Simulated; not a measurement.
**Relaxing GeOs3**

These are results of an electronic-structure code, DFT PBE, scalar-relativistic, plane waves, PAW, not measurements. Cutoff 420 eV, Γ-centred k mesh, Gaussian smearing, no spin polarisation in the final step.

GeOs3 was placed on the Li3N structure type (P6/mmm, No. 191), with Ge in place of N, Os in place of Li, at a guessed volume.

```
Ge Os
1.0
     4.04228    0.00000    0.00000
    -2.02114    3.50072    0.00000
     0.00000    0.00000    4.26621
Ge Os
1 3
Direct
  0.00000 0.00000 0.00000
  0.00000 0.00000 0.50000
  0.33333 0.66667 0.00000
  0.66667 0.33333 0.00000
```

Cell and atoms relax at zero pressure; the relaxation can't lower the symmetry of the start. After a coarse first stage the cell is made exact in the group found at 0.06 Å.

Formation energies are uncorrected and refer to the elements' standard structures at the same level.

**Question.** Describe the relaxed structure.

**Answer.** It keeps P6/mmm (No. 191). The result has the Li3N structure. Conventional cell: a = 4.386 Å, c = 4.609 Å. Ge is coordinated by 2 Os at 2.30 Å and 6 Os at 2.53 Å; around Os on Wyckoff site b (1 atom of the primitive cell) lie 2 Ge at 2.30 Å; around Os on Wyckoff site c (2 atoms of the primitive cell) lie 3 Ge at 2.53 Å and 3 Os at 2.53 Å.

```
Ge Os
1.0
     4.38629    0.00000    0.00000
    -2.19314    3.79864    0.00000
     0.00000    0.00000    4.60894
Ge Os
1 3
Direct
  0.00000 0.00000 0.00000
  0.00000 0.00000 0.50000
  0.33333 0.66667 0.00000
  0.66667 0.33333 0.00000
```

**Question.** What are its volume, energy, density and gap?

**Answer.** The volume per atom is 19.20 Å³ and the density is 13.91 g/cm³. The energy over the elements is 1.89 eV/atom and the gap on the 12×12×10 mesh is 0 eV (a metal).

The final run used a 12×12×10 mesh on its 4-atom cell and 0.10 eV smearing. The k mesh leaves about 4 meV/atom of noise in metals. Spin–orbit coupling is left out. Symmetry constrained the relaxation, so the result can be a saddle point.

Cost: 3 runs of about 0.77 core-minutes in all, on Intel Xeon 6975P-C (Granite Rapids) (shared hosts).